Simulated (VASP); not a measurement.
# CsH (P6_3/mmc) in VASP: notebook

Runs on CsH. Level: PBE. Tasks: single point.

Program: VASP 6.6.1. These are calculated values, not measurements. Logs are shortened: lines on timing, memory, paths and dates and some standing lists are left out, and cuts for length are marked.

## (1) The crystal as given

The structure is hexagonal, space group P6_3/mmc (No. 194). Conventional cell: a = 5.339 Å, b = 5.339 Å, c = 6.352 Å, α = 90.00°, β = 90.00°, γ = 120.00°. Cs (site symmetry -6m2) has 5 H at 3.08 to 3.18 Å as nearest neighbours. Around H (site symmetry -6m2) lie 5 Cs at 3.08 to 3.18 Å.

The cell was built by a generator and needn't be a form met in nature.

## (2) Single point, PBE, non-collinear spin, zero start, spin-orbit coupling

File INCAR:

```
  PREC = Accurate
  ENCUT = 520
  EDIFF = 1E-6
  ISMEAR = 0
  SIGMA = 0.01
  LREAL = False
  LASPH = True
  NELM = 150
  ALGO = Fast
  ISIF = 2
  LWAVE = False
  LCHARG = False
  MAGMOM = 0 0 0 0 0 0 0 0 0 0 0 0
  LORBIT = 11
  LSORBIT = True
  GGA_COMPAT = False
  LORBMOM = True
  GGA = PE
  NBANDS = 34
```

File KPOINTS:

```
regular mesh
0
Gamma
  6 6 4
```

File POSCAR:

```
CsH
1.0
    5.3393688666      0.0000000000      0.0000000000
   -2.6696844333      4.6240290786      0.0000000000
    0.0000000000      0.0000000000      6.3515752006
Cs H
2 2
Direct
    0.3333333333      0.6666666667      0.2500000000
    0.6666666667      0.3333333333      0.7500000000
    0.6666666667      0.3333333333      0.2500000000
    0.3333333333      0.6666666667      0.7500000000
```

Potentials or basis: VASP PAW PBE potentials, release 64 (Cs_sv, H).

Run with:

```
cat potpaw_PBE.64/Cs_sv/POTCAR potpaw_PBE.64/H/POTCAR > POTCAR
mpirun -np 1 vasp_ncl > vasp.out
```

OUTCAR:

```text
PREC = Accurate
   ENCUT = 520
   EDIFF = 1E-6
   ISMEAR = 0
   LREAL = False
   LASPH = True
   NELM = 150
   ISIF = 2
   LORBIT = 11
   LSORBIT = True
   GGA = PE

 ion  position               nearest neighbor table
   1  0.333  0.667  0.250-
   2  0.667  0.333  0.750-
   3  0.667  0.333  0.250-
   4  0.333  0.667  0.750-

  LATTYP: Found a hexagonal cell.
 ALAT       =     5.3393688666
 C/A-ratio  =     1.1895741537

  Lattice vectors:

 A1 = (   5.3393688666,   0.0000000000,   0.0000000000)
 A2 = (  -2.6696844333,   4.6240290786,   0.0000000000)
 A3 = (   0.0000000000,   0.0000000000,   6.3515752006)

Analysis of symmetry for initial positions (statically):
=====================================================================
 Subroutine PRICEL returns:
 Original cell was already a primitive cell.

 Routine SETGRP: Setting up the symmetry group for a
 hexagonal supercell.

 Subroutine GETGRP returns: Found 24 space group operations
 (whereof 12 operations were pure point group operations)
 out of a pool of 24 trial point group operations.

The static configuration has the point symmetry D_3d.
 The point group associated with its full space group is D_6h.

Analysis of symmetry for dynamics (positions and initial velocities):
=====================================================================
 Subroutine PRICEL returns:
 Original cell was already a primitive cell.

 Routine SETGRP: Setting up the symmetry group for a
 hexagonal supercell.

 Subroutine GETGRP returns: Found 24 space group operations
 (whereof 12 operations were pure point group operations)
 out of a pool of 24 trial point group operations.

The dynamic configuration has the point symmetry D_3d.
 The point group associated with its full space group is D_6h.

Analysis of structural, dynamic, and magnetic symmetry:
=====================================================================
 Subroutine PRICEL returns:
 Original cell was already a primitive cell.

 Routine SETGRP: Setting up the symmetry group for a
 hexagonal supercell.

 Subroutine GETGRP returns: Found 24 space group operations
 (whereof 12 operations were pure point group operations)
 out of a pool of 24 trial point group operations.

The overall configuration has the point symmetry D_3d.
[... 921 lines left out ...]
      2.66968      1.54134      4.76368         0.000000      0.000000      0.000000
      2.66968      1.54134      1.58789         0.000000      0.000000     -0.000000
     -0.00000      3.08269      4.76368        -0.000000      0.000000     -0.000000
 -----------------------------------------------------------------------------------
    total drift:                                0.000000      0.000000     -0.000000

  FREE ENERGIE OF THE ION-ELECTRON SYSTEM (eV)
  ---------------------------------------------------
  free  energy   TOTEN  =        -9.3401012246 eV

  energy  without entropy=       -9.3401012246  energy(sigma->0) =       -9.34010122

 orbital moment (x)

 # of ion     p       d       tot
 ----------------------------------------
  1        -0.000  -0.000  -0.000
  2        -0.000  -0.000  -0.000
  3         0.000   0.000   0.000
  4         0.000   0.000   0.000
 ----------------------------------------
           -0.000  -0.000  -0.000

 orbital moment (y)

 # of ion     p       d       tot
 ----------------------------------------
  1        -0.000  -0.000  -0.000
  2        -0.000  -0.000  -0.000
  3        -0.000   0.000  -0.000
  4         0.000   0.000   0.000
 ----------------------------------------
           -0.000  -0.000  -0.000

 orbital moment (z)

 # of ion     p       d       tot
 ----------------------------------------
  1         0.000   0.000   0.000
  2         0.000   0.000   0.000
  3        -0.000   0.000  -0.000
  4         0.000   0.000   0.000
 ----------------------------------------
           -0.000   0.000   0.000

 Spin-Orbit-Coupling matrix elements

 Ion:    1  E_soc:     -0.3266209
 l=   1
     0.0000000    -0.0543984    -0.0544652
    -0.0543984     0.0000000    -0.0543984
    -0.0544652    -0.0543984     0.0000000
 l=   2
     0.0000000    -0.0000003     0.0000000    -0.0000003    -0.0000302
    -0.0000003     0.0000000    -0.0000080    -0.0000009    -0.0000003
     0.0000000    -0.0000080     0.0000000    -0.0000080     0.0000000
    -0.0000003    -0.0000009    -0.0000080     0.0000000    -0.0000003
    -0.0000302    -0.0000003     0.0000000    -0.0000003     0.0000000
 l=   3
     0.0000000     0.0000000     0.0000000     0.0000000     0.0000000     0.0000000     0.0000000
     0.0000000     0.0000000     0.0000000     0.0000000     0.0000000     0.0000000     0.0000000
     0.0000000     0.0000000     0.0000000     0.0000000     0.0000000     0.0000000     0.0000000
     0.0000000     0.0000000     0.0000000     0.0000000     0.0000000     0.0000000     0.0000000
[... 49 lines left out ...]
 l=   2
     0.0000000     0.0000000     0.0000000     0.0000000     0.0000000
     0.0000000     0.0000000     0.0000000     0.0000000     0.0000000
     0.0000000     0.0000000     0.0000000     0.0000000     0.0000000
     0.0000000     0.0000000     0.0000000     0.0000000     0.0000000
     0.0000000     0.0000000     0.0000000     0.0000000     0.0000000
 l=   3
     0.0000000     0.0000000     0.0000000     0.0000000     0.0000000     0.0000000     0.0000000
     0.0000000     0.0000000     0.0000000     0.0000000     0.0000000     0.0000000     0.0000000
     0.0000000     0.0000000     0.0000000     0.0000000     0.0000000     0.0000000     0.0000000
     0.0000000     0.0000000     0.0000000     0.0000000     0.0000000     0.0000000     0.0000000
     0.0000000     0.0000000     0.0000000     0.0000000     0.0000000     0.0000000     0.0000000
     0.0000000     0.0000000     0.0000000     0.0000000     0.0000000     0.0000000     0.0000000
     0.0000000     0.0000000     0.0000000     0.0000000     0.0000000     0.0000000     0.0000000

 total charge

# of ion       s       p       d       tot
------------------------------------------
    1        1.840   4.694   0.035   6.569
    2        1.840   4.694   0.035   6.569
    3        0.489   0.000   0.000   0.489
    4        0.489   0.000   0.000   0.489
--------------------------------------------------
tot          4.658   9.389   0.069  14.116

 magnetization (x)

# of ion       s       p       d       tot
------------------------------------------
    1        0.000   0.000   0.000   0.000
    2        0.000   0.000  -0.000  -0.000
    3        0.000   0.000   0.000   0.000
    4        0.000   0.000   0.000   0.000
--------------------------------------------------
tot          0.000   0.000  -0.000   0.000

 magnetization (y)

# of ion       s       p       d       tot
------------------------------------------
    1        0.000  -0.000   0.000  -0.000
    2        0.000   0.000   0.000   0.000
    3        0.000  -0.000   0.000  -0.000
    4        0.000   0.000   0.000   0.000
--------------------------------------------------
tot          0.000  -0.000   0.000  -0.000

 magnetization (z)

# of ion       s       p       d       tot
------------------------------------------
    1        0.000   0.000   0.000   0.000
    2        0.000   0.000   0.000   0.000
    3        0.000   0.000   0.000   0.000
    4        0.000   0.000   0.000   0.000
--------------------------------------------------
tot          0.000   0.000   0.000   0.000
```

OSZICAR:

```text
N       E                     dE             d eps       ncg     rms          rms(c)
DAV:   1     0.135596215394E+03    0.13560E+03   -0.73429E+03  1428   0.925E+02
DAV:   2     0.547084303178E+01   -0.13013E+03   -0.12520E+03  1836   0.169E+02
DAV:   3    -0.110054189396E+02   -0.16476E+02   -0.16438E+02  1808   0.678E+01
DAV:   4    -0.112771295569E+02   -0.27171E+00   -0.27160E+00  1800   0.103E+01
DAV:   5    -0.112793475566E+02   -0.22180E-02   -0.22179E-02  1860   0.937E-01    0.560E+00
RMM:   6    -0.963393587170E+01    0.16454E+01   -0.15251E+00  1433   0.313E+00    0.249E+00
RMM:   7    -0.928669236934E+01    0.34724E+00   -0.25219E+00  1772   0.367E+00    0.138E+00
RMM:   8    -0.930136709953E+01   -0.14675E-01   -0.10476E-01  1749   0.118E+00    0.715E-01
RMM:   9    -0.935093166034E+01   -0.49565E-01   -0.40395E-02  1701   0.966E-01    0.606E-01
RMM:  10    -0.933707050186E+01    0.13861E-01   -0.33267E-02  1806   0.500E-01    0.164E-01
RMM:  11    -0.934113578034E+01   -0.40653E-02   -0.22002E-02  1915   0.419E-01    0.279E-01
RMM:  12    -0.934040863821E+01    0.72714E-03   -0.19034E-03  1779   0.192E-01    0.100E-01
RMM:  13    -0.934021472804E+01    0.19391E-03   -0.42886E-04  1980   0.797E-02    0.625E-02
RMM:  14    -0.934014969704E+01    0.65031E-04   -0.11541E-04  1985   0.372E-02    0.445E-02
RMM:  15    -0.934010344410E+01    0.46253E-04   -0.12355E-04  1830   0.296E-02    0.185E-02
RMM:  16    -0.934010122516E+01    0.22189E-05   -0.10295E-04  1921   0.258E-02    0.340E-03
RMM:  17    -0.934010122458E+01    0.57889E-09   -0.51071E-06  1718   0.993E-03
   1 F= -.93401012E+01 E0= -.93401012E+01  d E =-.110246E-13  mag=     0.0000     0.0000    -0.0000
```

stdout:

```text
POSCAR found type information on POSCAR CsH
 POSCAR found :  2 types and       4 ions
 scaLAPACK will be used
 LDA part: xc-table for (Slater+PW92), standard interpolation
 POSCAR, INCAR and KPOINTS ok, starting setup
 FFT: planning ... GRIDC
 FFT: planning ... GRID_SOFT
 FFT: planning ... GRID
 WAVECAR not read
 entering main loop
```

Run time: 3 min. Hardware: 1 thread of Intel Xeon 6975P-C (Granite Rapids), shared host; peak memory 0.64 GiB.

Results:

```yaml
Free_energy: -9.3401 eV
Pressure: 0.1 GPa
Net_moment: 0.00 μB per cell
Valence_electrons_inside_the_program's_atomic_spheres: Cs 6.57; H 0.49
```

Stress tensor (GPa, compression positive):
```
0.04 0.00 0.00
0.00 0.04 0.00
0.00 0.00 0.17
```

Moments on the atoms (μB; x, y, z):
```
Cs  0.00 0.00 0.00
Cs  0.00 0.00 0.00
H   0.00 0.00 0.00
H   0.00 0.00 0.00
```

## (3) Single point, PBE

File INCAR:

```
SYSTEM = CsH
ALGO = Normal
EDIFF = 1E-7
ENCUT = 520
GGA = PE
ISIF = 2
ISMEAR = -1
LASPH = .True.
LCHARG = .True.
LELF = .True.
LREAL = .False.
LVHAR = .True.
LWAVE = .False.
NBANDS = 18
NELM = 80
PREC = Accurate
SIGMA = 0.02
```

File KPOINTS:

```
k-points
0
Gamma
  6 6 4
  0 0 0
```

POSCAR is that of step 2.

Potentials or basis: VASP PAW PBE potentials, release 64 (Cs_sv, H).

Run with:

```
cat potpaw_PBE.64/Cs_sv/POTCAR potpaw_PBE.64/H/POTCAR > POTCAR
mpirun -np 1 vasp_std > vasp.out
```

Wall time 27 s (1 thread of Intel Xeon 6975P-C (Granite Rapids), shared host); peak memory 0.26 GiB.

The run converged. Its results:

```yaml
Free_energy: -9.0147 eV
Pressure: 0.1 GPa
Band_gap_on_the_k_mesh: 2.96 eV, indirect (least direct gap 3.08 eV)
```

Stress tensor (GPa, compression positive):
```
0.05 0.00 0.00
0.00 0.05 0.00
0.00 0.00 0.18
```

Levels at points of the mesh, in eV from the valence-band top:
```
           k point  band 7  band 8  band 9  band 10  band 11  band 12  band 13  band 14
(0.00, 0.00, 0.00)   -7.87   -7.71   -1.30    -0.78     4.19     4.48     4.48     5.28
(0.50, 0.00, 0.00)   -7.92   -7.85   -0.57    -0.45     3.03     3.95     4.58     5.08
(0.00, 0.00, 0.50)   -7.98   -7.98   -0.59    -0.59     4.23     4.23     4.26     4.26
(0.50, 0.00, 0.50)   -7.80   -7.80   -0.08    -0.08     3.00     3.00     4.88     4.88
```

Caveat: spin-orbit coupling is left out, which moves the levels of the heavy elements. A k mesh can miss the band edges.
